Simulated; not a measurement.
Bi2Se2S built on the tetradymite prototype: a band-structure calculation in a PAW code (PBE). Cell and atoms come from a relaxation with r2SCAN+rVV10.

Input file:
```yaml
crystal:
  lattice:
    - [2.0475684963, 1.1821642225, 9.6314873813]
    - [-2.0475684963, 1.1821642225, 9.6314873813]
    - [0.0, -2.364328445, 9.6314873813]
  atoms:
    - { symbol: Bi, position: [0.3963451383, 0.3963451383, 0.3963451383] }
    - { symbol: Bi, position: [0.6036548617, 0.6036548617, 0.6036548617] }
    - { symbol: Se, position: [0.2156541439, 0.2156541439, 0.2156541439] }
    - { symbol: Se, position: [0.7843458561, 0.7843458561, 0.7843458561] }
    - { symbol: S, position: [0.0, 0.0, 0.0] }
kpoints:
  mp_grid: { grid: [8, 8, 8] }
  band_path:
    path:
      - [[0.0, 0.0, 0.0], [0.5, 0.5, 0.5], [0.823290005385, 0.176709994615, 0.5]]
      - [[0.5, -0.176709994615, 0.176709994615], [0.5, 3.643910709267e-16, 2.785569908168e-16], [0.0, 0.0, 0.0], [0.3383549973075, -0.3383549973075, 2.593310202432e-33]]
      - [[0.6616450026925, 5.192132528917e-17, 0.3383549973075], [0.5, -2.031060679327e-16, 0.5], [0.0, 0.0, 0.0]]
    npoints: 10
hamiltonian:
  xc: pbe
scf:
  occupations: { method: fermi_dirac, width: 0.02 }
  n_extra_bands: 5
output:
  forces: true
  stress: true
  eigenvalues: true
  write_density: true
  write_potential: true
  elf: true
  volumetric_format: npy
```

Command: `dft run input.yaml --threads 2 --pin off --max-ram 20275MiB --backend cpu --events-out ev --progress --plain --runs-dir out`. It took 10 s on 2 threads of AMD EPYC 7R13 Processor (Zen 3) (shared host), load about 2.7 per core; peak host memory 0.83 GiB.

Output, abridged:
```
Functional definition: PBE
Crystal: 5 atoms, lattice volume = 139.882 Å³
Basis set: ecut = 420 eV, 2727 PW (Γ), FFT grids on a1−a2, a2, −a2+a3
Bands: 39, of which v1, the nominal top of the filled ones, is band 34 counted from 1 (33 counted from 0)
Symmetry: 12 space group operations
Space group: R-3m (ITA 166)
k-points: 65 of 512
SCF converged after 7 iterations
Free energy (F): -36635.221446 eV
Fermi energy:    8.585734 eV
--- Forces (eV/Å), atoms counted from 1 ---
  atom   1  Bi      0.00000      0.00000    -0.12349
  atom   2  Bi      0.00000      0.00000      0.12349
  atom   3  Se      0.00000      0.00000    -0.17771
  atom   4  Se      0.00000      0.00000      0.17771
  atom   5  S       0.00000      0.00000      0.00000
--- Stress (GPa, compression-positive) ---
        2.146118       0.000000       0.000000
        0.000000       2.146118       0.000000
        0.000000       0.000000       2.037316
  P = ⅓ Tr σ = 2.1099 GPa (21.099 kbar)
```

Levels along the path, in eV from the valence top (v1 is the last filled band, c1 the first empty one):

| point | distance (1/Å) | v3 | v2 | v1 | c1 | c2 |
| --- | --- | --- | --- | --- | --- | --- |
| Γ | 0.00 | -1.21 | -1.21 | 0.00 | 0.34 | 1.62 |
| · | 0.16 | -1.27 | -1.27 | -0.26 | 0.56 | 1.71 |
| T | 0.33 | -1.38 | -1.34 | -0.47 | 0.70 | 1.82 |
| · | 0.82 | -1.69 | -1.06 | -0.84 | 2.00 | 2.45 |
| H₂ | 1.32 | -1.86 | -1.04 | -0.71 | 1.86 | 2.55 |
| H₀ | 1.32 | -1.86 | -1.04 | -0.71 | 1.86 | 2.55 |
| · | 1.54 | -2.09 | -1.41 | -1.13 | 2.47 | 2.80 |
| · | 1.81 | -1.95 | -1.40 | -0.64 | 1.17 | 2.23 |
| L | 1.86 | -1.96 | -1.33 | -0.61 | 1.08 | 2.21 |
| · | 2.22 | -1.33 | -1.30 | -0.52 | 1.25 | 2.36 |
| · | 2.66 | -1.36 | -1.26 | -0.12 | 0.57 | 1.64 |
| Γ | 2.75 | -1.21 | -1.21 | 0.00 | 0.34 | 1.62 |
| · | 3.17 | -1.09 | -0.61 | -0.49 | 1.45 | 1.69 |
| · | 3.69 | -2.07 | -1.30 | -0.72 | 2.02 | 2.88 |
| S₀ | 3.79 | -1.80 | -1.11 | -0.72 | 1.88 | 2.76 |
| S₂ | 3.79 | -1.80 | -1.11 | -0.72 | 1.88 | 2.76 |
| · | 3.94 | -1.41 | -0.87 | -0.57 | 1.67 | 2.07 |
| · | 4.19 | -1.51 | -1.32 | -0.90 | 1.56 | 2.28 |
| F | 4.29 | -1.74 | -1.63 | -1.02 | 1.54 | 2.22 |
| · | 4.56 | -1.65 | -1.55 | -1.13 | 1.73 | 2.64 |
| · | 5.02 | -1.32 | -0.96 | -0.34 | 0.94 | 1.78 |
| Γ | 5.20 | -1.21 | -1.21 | 0.00 | 0.34 | 1.62 |

Planar averages along the third cell vector, from rho_z.tsv and v_z.tsv (valence density with its augmentation; electrostatic potential energy of an electron, of which only differences have a meaning):
```
z (Å)  ρ (e/Å³)  v_es (eV)
 0.00     0.243       6.92
 0.33     0.252       6.94
 0.66     0.283       6.96
 0.99     0.343       6.95
 1.32     0.442       6.90
 1.65     0.564       6.77
 1.98     0.663       6.45
 2.31     0.689       5.89
 2.64     0.642       5.13
 2.98     0.567       4.32
 3.31     0.511       3.56
 3.64     0.485       2.91
 3.97     0.483       2.38
 4.30     0.492       1.99
 4.63     0.502       1.79
 4.96     0.506       1.73
 5.29     0.502       1.79
 5.62     0.492       1.99
 5.95     0.483       2.38
 6.28     0.485       2.91
 6.61     0.511       3.56
 6.94     0.567       4.32
 7.27     0.642       5.13
 7.60     0.689       5.89
 7.93     0.663       6.45
 8.26     0.564       6.77
 8.60     0.442       6.90
 8.93     0.343       6.95
 9.26     0.283       6.96
 9.59     0.252       6.94
```

PBE gives a direct gap of 0.34 eV at Γ. The gap is the least over the mesh and the extra points. With the atoms held, the mean pressure is +2.11 GPa (compression positive). The largest force is 0.18 eV/Å.

Simulation only: spin-unpolarised, and no claim that this is the phase found in nature.

Spin-orbit coupling is left out; in compounds of Pb, Bi, Tl or Hg it can lower a gap by up to about 1 eV, split its edges or invert the bands.
